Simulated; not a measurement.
# Na3ScTlP3 polymorphs, one row open

These are results of DFT PBE, scalar-relativistic, plane waves, PAW, not measurements. Settings: cutoff 420 eV, Γ-centred meshes spaced at most about 0.3 Å⁻¹, and about 0.25 Å⁻¹ or finer for metals (2π included), Gaussian smearing. No spin polarisation.

These are static total energies at zero pressure. Rows are sorted by volume; energies count from the lowest form computed. Coordination counts P atoms around Na, Sc and Tl (those within 1.25 times the shortest such distance or 1.15 times the sum of covalent radii; a plus sign parts nearer from farther groups; the shortest distance is added where it is long for a bond; a slash parts the counts of unlike sites).

```tsv
row	form	source	atoms	coordination	V (Å³/atom)	gap on mesh (eV)	ΔE (meV/atom)
1	R-3m	invented	8	Na 4, Sc 6, Tl 6+6 from 3.7 Å	22.1	0	224
2	R3m	invented	8	Na 3, Sc 3, Tl 6 from 3.5 Å	24.0	0	163
3	P4mm	invented	8	Na 1+2/4 from 3.4 Å, Sc 4, Tl 1+4	24.3	0	176
4	P4mm	invented	8	Na 1+2/1+4, Sc 4, Tl 4 from 3.8 Å	25.8	0	157
5	P4mm	invented	8	Na 1/2+1, Sc 1+4, Tl 4	29.8	0	?
6	Cm	invented	8	Na 2+1/3, Sc 1+4, Tl 4	30.5	0	0
```

The cell of row 5:

```cif
data_structure
_symmetry_space_group_name_H-M 'P4mm'
_symmetry_Int_Tables_number 99
_cell_length_a 5.3464
_cell_length_b 5.3464
_cell_length_c 8.3511
_cell_angle_alpha 90.000
_cell_angle_beta 90.000
_cell_angle_gamma 90.000
_cell_volume 238.71
loop_
_atom_site_label
_atom_site_type_symbol
_atom_site_symmetry_multiplicity
_atom_site_Wyckoff_symbol
_atom_site_fract_x
_atom_site_fract_y
_atom_site_fract_z
_atom_site_occupancy
Na1 Na 2 c 0.00000 0.50000 0.93761 1
Na2 Na 1 a 0.00000 0.00000 0.30503 1
Sc1 Sc 1 a 0.00000 0.00000 0.67876 1
Tl1 Tl 1 b 0.50000 0.50000 0.55349 1
P1 P 2 c 0.00000 0.50000 0.56943 1
P2 P 1 a 0.00000 0.00000 0.97602 1
```

Task: How far above the lowest form does the open row lie?

Result: 8 meV/atom, which puts it above row 6 and below row 4. Counting P atoms around Na, Sc and Tl, row 5 has Na 1/2+1, Sc 1+4, Tl 4 and the lowest form (row 6) has Na 2+1/3, Sc 1+4, Tl 4.

An observed structure of this formula, if there is one, may be missing.

For metals, differences of a few meV/atom aren't resolved. Spin–orbit coupling, which can matter for Tl, is left out. Cells relaxed within their symmetry can be saddle points. Some candidate types were left out of the draw beforehand, so a known form may be missing.
